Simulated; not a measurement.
# AlGaN2 and its competing phases

Theory: DFT PBE, scalar-relativistic, plane waves, PAW. Settings: cutoff 420 eV, Γ-centred meshes spaced at most about 0.3 Å⁻¹ (2π included), Gaussian smearing. No spin polarisation.

Formation energies are uncorrected and refer to the elements' standard structures at the same level (N₂ as a molecule).

All energies are static (0 K, no zero-point motion).

The competitors are the elements and 8 reference phases of this chemical system (from databases or known types: Al2GaN3, Al3Ga, Al3GaN4, AlGa3, AlGa3N4, AlGaN2, AlN, GaN), relaxed at the same level; other known phases may be missing.

The candidate was reached from: a cell proposed by chemical analogy.

```
Al Ga N
1.0
     3.17223    0.00000    0.00000
    -1.58612    2.74724    0.00000
     0.00000    0.00000    5.14278
Al Ga N
1 1 2
Direct
  0.00000 0.00000 0.99985
  0.33333 0.66667 0.50187
  0.00000 0.00000 0.37090
  0.33333 0.66667 0.88738
```

Q: Into what would it decompose?

A: Its formation energy is -0.896 eV/atom. The lowest competing mixture at this composition is this:

```tsv
phase	space group	source	share of atoms	ΔE_f (eV/atom)
AlN	P6_3mc (No. 186)	COD	0.5000	-1.368
GaN	P6_3mc (No. 186)	Materials Project	0.5000	-0.443
```

The mixture lies at -0.906 eV/atom, and the candidate lies 10 meV/atom above it (9 meV/atom from unrounded values). The same end was reached from a Materials Project cell. Such a margin is small enough for a metastable phase. Whether it is a true minimum wasn't tested by phonons.
